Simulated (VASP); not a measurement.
# PbTe: relaxed cell and band gap, by functional

PbTe, Fm-3m (no. 225), 2 atoms in the cell.

| Functional | Volume (Å³/atom) | Change from the starting volume (fraction) | Gap, path and mesh (eV) |
|---|---|---|---|
| revPBE | 36.39 | 0.079 | 0.93 |
| AM05 | 33.79 | 0.002 | 0.72 |
| PW91 | 35.40 | 0.050 | 0.81 |
| BLYP | 38.35 | 0.137 | 1.00 |
| optPBE exchange with PBE correlation | 34.79 | 0.031 | 0.78 |
| optB88 exchange with PBE correlation | 34.08 | 0.010 | 0.71 |
| optB86b exchange with PBE correlation | 33.26 | -0.014 | 0.62 |
| PW86R exchange with PBE correlation | 37.59 | 0.114 | 0.90 |
| CX exchange with PBE correlation | 32.61 | -0.033 | 0.55 |

Limits: Spin-orbit coupling is left out, and with elements this heavy it changes the gap.

## Input of the first row

INCAR.step1:
```
PREC     = Accurate       # precision mode
ENCUT    = 600            # plane-wave cutoff, eV
EDIFF    = 1E-7           # SCF threshold, eV
ISMEAR   = 0              # smearing method
SIGMA    = 0.02           # smearing width, eV
LREAL    = False          # projectors in reciprocal space
LASPH    = True           # aspherical terms in the spheres
GGA_COMPAT= False        
ALGO     = Normal         # electronic algorithm
NELM     = 150            # most SCF steps
ISIF     = 3              # what is computed and relaxed
LWAVE    = False          # write WAVECAR
LCHARG   = False          # write CHGCAR
GGA      = RE             # functional
IBRION   = 2              # ionic algorithm
EDIFFG   = -0.005         # ionic threshold
NSW      = 60             # ionic steps
```

INCAR.step2, as INCAR.step1 but for:
```
- NSW = 60
+ NSW = 40
```

INCAR.step3, as INCAR.step2 but for:
```
- ISIF = 3
- IBRION = 2
- EDIFFG = -0.005
- NSW = 40
+ ISIF = 2
+ NBANDS = 17
```

KPOINTS:
```
k-points
0
Gamma
  6 6 6
```

KPOINTS_OPT:
```
path GXWKGLUWLK,UX
8
line-mode
reciprocal
 0.0000000000  0.0000000000  0.0000000000  G
 0.5000000000  0.0000000000  0.5000000000  X

 0.5000000000  0.0000000000  0.5000000000  X
 0.5000000000  0.2500000000  0.7500000000  W

 0.5000000000  0.2500000000  0.7500000000  W
 0.3750000000  0.3750000000  0.7500000000  K

 0.3750000000  0.3750000000  0.7500000000  K
 0.0000000000  0.0000000000  0.0000000000  G

 0.0000000000  0.0000000000  0.0000000000  G
 0.5000000000  0.5000000000  0.5000000000  L

 0.5000000000  0.5000000000  0.5000000000  L
 0.6250000000  0.2500000000  0.6250000000  U

 0.6250000000  0.2500000000  0.6250000000  U
 0.5000000000  0.2500000000  0.7500000000  W

 0.5000000000  0.2500000000  0.7500000000  W
 0.5000000000  0.5000000000  0.5000000000  L

 0.5000000000  0.5000000000  0.5000000000  L
 0.3750000000  0.3750000000  0.7500000000  K

 0.6250000000  0.2500000000  0.6250000000  U
 0.5000000000  0.0000000000  0.5000000000  X
```

POSCAR.step1:
```
TePb
1.0
    0.0000000000      3.2310000000      3.2310000000
    3.2310000000      0.0000000000      3.2310000000
    3.2310000000      3.2310000000      0.0000000000
Pb Te
1 1
Direct
    0.0000000000      0.0000000000      0.0000000000
    0.5000000000      0.5000000000      0.5000000000
```

Commands (each step's output is kept before the next begins):
```
cat potpaw_PBE.64/Pb_d/POTCAR potpaw_PBE.64/Te/POTCAR > POTCAR
cp INCAR.step1 INCAR
cp POSCAR.step1 POSCAR
mpirun -np 1 vasp_std > vasp.out
cp CONTCAR POSCAR
rm WAVECAR CHG
cp INCAR.step2 INCAR
mpirun -np 1 vasp_std > vasp.out
cp CONTCAR POSCAR
rm WAVECAR CHG
cp INCAR.step3 INCAR
mpirun -np 1 vasp_std > vasp.out
```

Changes of the last row against the first:
```
(all steps)
- GGA = RE
+ GGA = CX
```

VASP 6.6.1 took 175 s on 1 core (Intel Xeon Platinum 8259CL @ 2.50GHz (Skylake/Cascade Lake)), a shared host.
